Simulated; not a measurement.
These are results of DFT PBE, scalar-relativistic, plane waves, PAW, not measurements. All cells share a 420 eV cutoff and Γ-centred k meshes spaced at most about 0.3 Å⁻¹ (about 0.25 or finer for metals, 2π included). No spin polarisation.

All energies are static (0 K, no zero-point motion).

Two relaxed structures of Cd3TeSe2:

A.

```
Cd Te Se
1.0
     4.48214    0.00000    0.00000
    -2.24107    3.88164    0.00000
     0.00000    0.00000   21.96388
Cd Te Se
6 2 4
Direct
  0.00000 0.00000 0.99978
  0.00000 0.00000 0.31979
  0.00000 0.00000 0.68034
  0.66667 0.33333 0.15965
  0.66667 0.33333 0.50047
  0.66667 0.33333 0.83991
  0.00000 0.00000 0.45040
  0.66667 0.33333 0.63030
  0.00000 0.00000 0.12232
  0.00000 0.00000 0.80240
  0.66667 0.33333 0.28223
  0.66667 0.33333 0.96241
```

B.

```
Cd Te Se
1.0
    -2.24333    2.24333    9.48162
     2.24333   -2.24333    9.48162
     2.24333    2.24333   -9.48162
Cd Te Se
3 1 2
Direct
  0.84132 0.84132 0.00000
  0.50000 0.50000 0.00000
  0.15868 0.15868 0.00000
  0.25000 0.75000 0.50000
  0.57913 0.07913 0.50000
  0.92087 0.42087 0.50000
```

Task: Which would you expect to be lower, and how large is the difference?

Result: They are level within the accuracy (5 meV/atom apart, with B the lower in these runs). A has Te and Se ordered on wurtzite sites, space group P3m1 (No. 156), 31.8 Å³/atom and no gap on its mesh; B has Te and Se ordered on zinc blende sites, space group I-4m2 (No. 119), 31.8 Å³/atom and a gap of 0.39 eV. In A, Cd on its first site has 4 Se at 2.69–2.71 Å; Te on its first site is surrounded by 4 Cd at 2.81–2.87 Å; around Se on its first site lie 4 Cd at 2.69–2.71 Å; 9 more sites not described. In B, around Cd on a site of symmetry 2mm lie 2 Se at 2.70 Å and 2 Te at 2.83 Å; around Te lie 4 Cd at 2.83 Å; Se is surrounded by 4 Cd at 2.70 Å; 1 more site not described. Both come from invented guesses.

For metals, differences of a few meV/atom aren't resolved. These runs have no spin–orbit coupling, which can matter for Te. Kohn–Sham gaps at this level usually fall short of measured ones. The missing spin–orbit coupling can work the other way here. The zero gap of P3m1 may come from the functional, which often closes small gaps. Cells relaxed within their symmetry can be saddle points.
